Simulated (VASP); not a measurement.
Runs of VASP 6.6.1 on Te2Os. It takes space group Fm-3m (No. 225, cubic). Conventional cell: a = 6.711 Å, b = 6.711 Å, c = 6.711 Å, α = 90.00°, β = 90.00°, γ = 90.00°. Around Os (site symmetry m-3m) lie 8 Te at 2.91 Å. Te (site symmetry -43m) is surrounded by 4 Os at 2.91 Å. The cell comes from a database or a generator and needn't be the stable form of this composition.

```tsv
level	potentials or basis	pressure (GPa)
PBEsol	VASP PAW PBE potentials, release 64 (Os, Te)	-11.8
RPBE	VASP PAW PBE potentials, release 64 (Os, Te)	-6.1
LDA	VASP PAW LDA potentials, release 64 (Os, Te)	(a)
SCAN	VASP PAW PBE potentials, release 64 (Os, Te)	-12.4
PBE	VASP PAW PBE potentials, release 64 (Os, Te)	-7.8
BLYP	VASP PAW PBE potentials, release 64 (Os, Te)	-0.6
TPSS	VASP PAW PBE potentials, release 64 (Os, Te)	-8.8
PW91	VASP PAW PBE potentials, release 64 (Os, Te)	(b)
AM05	VASP PAW PBE potentials, release 64 (Os, Te)	-12.2
r2SCAN	VASP PAW PBE potentials, release 64 (Os, Te)	-9.2
revPBE	VASP PAW PBE potentials, release 64 (Os, Te)	(c)
```

Alike in all rows: task band structure; no spin polarisation; cell as given; k mesh 7 × 7 × 7; cutoff (eV) 520; smearing fermi-dirac 0.05 eV.

Task: Fill in the values left out.

Result: (a) -13.5; (b) -7.1; (c) -6.6.

Caveats: the PAW data sets were made with another functional, which shifts forces and pressure a little (some runs).

Time and hardware: 11 timed runs behind this (inputs of 3 atoms) took 2.3 to 8.5 min of wall time each (median 2.8 min), on one MPI rank of AMD EPYC 7R13 (Zen 3). Of these: BLYP band structure, 2.3 min; LDA band structure, 2.5 min; RPBE band structure, 2.7 min; PBEsol band structure, 3.1 min; r2SCAN band structure, 7.2 min; SCAN band structure, 8.5 min. This isn't a like-for-like benchmark. The hosts were shared with other jobs, which can slow a run.
